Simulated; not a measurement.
Computed with DFT PBE, scalar-relativistic, plane waves, PAW. All cells share a 420 eV cutoff and Γ-centred k meshes spaced at most about 0.3 Å⁻¹ (about 0.25 or finer for metals, 2π included). No spin polarisation.

Temperature and zero-point effects are left out.

**Question.** Which of these relaxed structures of Be₂ZnTe₃ is the lowest in energy?
A.

```xyz
6
Lattice="4.1258 0.0000 0.0000 -2.0629 3.5730 0.0000 0.0000 0.0000 10.1458" Properties=species:S:1:pos:R:3 pbc="T T T"
Be    0.0000    2.3820   10.0709
Be    2.0629    1.1910    6.8381
Zn    0.0000    0.0000    3.4122
Te    2.0629    1.1910    9.2936
Te    0.0000    0.0000    6.0647
Te    0.0000    2.3820    2.3671
```

B.

```xyz
6
Lattice="-1.9560 1.9560 8.2401 1.9560 -1.9560 8.2401 1.9560 1.9560 -8.2401" Properties=species:S:1:pos:R:3 pbc="T T T"
Be    0.0000    0.0000   11.0237
Be    0.0000    0.0000    5.4565
Zn    0.0000    0.0000    0.0000
Te    0.0000    0.0000   13.5951
Te    0.0000    0.0000    8.2401
Te    0.0000    0.0000    2.8851
```

**Answer.** A. The other, B, lies 0.44 eV/atom higher. Forms: A P3m1; B I4/mmm. Counting Te atoms around Be and Zn (those within 1.25 times the shortest such distance or 1.15 times the sum of covalent radii, 1.27 where that leaves under three): A has Be 4, Zn 4; B has Be 6, Zn 6. Both come from invented guesses. The lowest form computed isn't among them: it has Be and Zn ordered on zinc blende sites, space group I-4m2 (No. 119), 24.8 Å³/atom and lies 10 meV/atom below the best shown.

These runs have no spin–orbit coupling, which can matter for Te. Cells relaxed within their symmetry can be saddle points. Some candidate types were left out of the draw beforehand, so a known form may be missing.
